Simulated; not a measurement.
Consider a crystal of Te₂Pd₃ in space group I4/mmm (No. 139), with Te on 4e; Pd on 4d and 2b.

Theory: DFT PBE, scalar-relativistic, plane waves, PAW. Cutoff 420 eV, Γ-centred mesh, Gaussian smearing, no spin polarisation.

Formation energies are uncorrected and refer to the elements' standard structures at the same level.

**Question.** Predict the relaxed structure.

**Answer.**

Space group I4/mmm (No. 139). a = 5.283 Å, b = 5.283 Å, c = 8.460 Å, α = 90.00°, β = 90.00°, γ = 90.00°
| atom | site | symmetry | x | y | z |
| --- | --- | --- | --- | --- | --- |
| Te | 4e | 4mm | 0.5000 | 0.5000 | 0.3081 |
| Pd | 4d | -4m2 | 0.0000 | 0.5000 | 0.2500 |
| Pd | 2b | 4/mmm | 0.5000 | 0.5000 | 0.0000 |

Around Te lie 5 Pd at 2.61–2.69 Å; Pd on a site of symmetry -4m2 is surrounded by 4 Te at 2.69 Å; Pd on a site of symmetry 4/mmm is surrounded by 2 Te at 2.61 Å. Another local minimum with the same sites may exist.

**Question.** Where does its energy lie, and is it a metal?

**Answer.** The energy over the elements is +0.02 eV/atom and the gap on the 10×10×10 mesh of the 5-atom cell is 0 eV (a metal). The formation energy is too near zero to say whether this cell lies below the elements.

The last run used Gaussian smearing of 0.10 eV. For metals, differences of a few meV/atom aren't resolved. Spin–orbit coupling, which can matter for Te, is left out. The reference form of Te is held partly by dispersion forces, which this level lacks. Symmetry constrained the relaxation, so the result can be a saddle point.

Wall time of the runs with 5 atoms in the input, where recorded: PBE single point (2 runs), 4.3 to 32 s each; PBE cell relaxation (3 runs), 44 s to 2.2 min each. They ran on one thread of Intel Xeon at 2.7 GHz. Launch command: `dft run input.yaml --threads 1 --pin off --max-ram 2560MiB --backend cpu --events-out ev --progress --plain --runs-dir out`. Each time covers all that its run computed. The hosts were shared with other jobs. The program was a development build.
